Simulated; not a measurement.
A crystal relaxed with r2SCAN has space group Pmm2 (No. 25) and a = 4.114 Å, b = 8.133 Å, c = 4.181 Å.

| atom | site | x | y | z |
| --- | --- | --- | --- | --- |
| Xx | 2h | 0.5000 | 0.2409 | 0.4166 |
| Ti | 1a | 0.0000 | 0.0000 | 0.8914 |
| O | 1c | 0.5000 | 0.0000 | 0.9313 |
| O | 2g | 0.0000 | 0.2383 | 0.9403 |
| O | 1a | 0.0000 | 0.0000 | 0.4579 |
| Zr | 1b | 0.0000 | 0.5000 | 0.9257 |
| O | 1d | 0.5000 | 0.5000 | 0.9300 |
| O | 1b | 0.0000 | 0.5000 | 0.4298 |

The r2SCAN gap is indirect, 2.83 eV (U to Γ), below the direct gap of 3.20 eV at Γ. With HSE06 the valence top lies at U and the conduction bottom at Γ, 3.91 eV higher; the smallest vertical gap, at Γ, is 4.30 eV. The PBE gap is indirect, 2.42 eV (U to Γ), below the direct gap of 2.78 eV at Γ. Meshes: r2SCAN 6×4×6, HSE06 4×2×4, PBE 6×4×6. r2SCAN's ε∞ is 5.0, 4.9 and 4.6 along x, y and z.

**Question.** Which element is Xx?
A. Ba
B. Mg
C. Ca
D. Sr

**Answer.** A. Xx is Ba: a 10-atom cell of Ba2ZrTiO6 built on tetragonal BaTiO3 (relaxed group Pmm2). Ba is surrounded by 12 O at 2.82–3.01 Å; Ti is surrounded by 6 O at 1.81–2.37 Å; O is surrounded by 2 Ti at 2.06 Å and 4 Ba at 2.82–2.91 Å; O is surrounded by 1 Ti at 1.95 Å and 1 Zr at 2.13 Å and 4 Ba at 2.86–3.00 Å; O is surrounded by 2 Ti at 1.81–2.37 Å and 4 Ba at 2.85 Å; Zr is surrounded by 6 O at 2.06–2.13 Å; O is surrounded by 2 Zr at 2.06 Å and 4 Ba at 2.93–3.01 Å; O is surrounded by 2 Zr at 2.07–2.11 Å and 4 Ba at 2.95 Å.

No spin polarisation. The prototype was imposed, so other structures may be more stable.

Spin-orbit coupling is left out.

The meshes of the hybrids are coarse, so their gaps aren't converged to the digits shown.

For a response run the program warns that the ground state's bands aren't all converged, so ε∞ carries an extra error.

Run times: 7 timed runs behind this (inputs of 10 atoms) needed 29 s to 2.7 min of wall time each (median 66 s), on 2 threads of AMD EPYC 7R13 (Zen 3), plus one NVIDIA H100 GPU for 3 of the runs. Of these: PBE band structure, 29 s on 2 threads; r2SCAN single point, 37 s on 2 threads; HSE06 single point, 63 s on one NVIDIA H100 GPU, with 2 threads; r2SCAN relaxation, 2.6 min on 2 threads; PBE relaxation, 2.7 min on 2 threads. Each time covers all that its run computed. The hosts were shared, and the program was a development build.
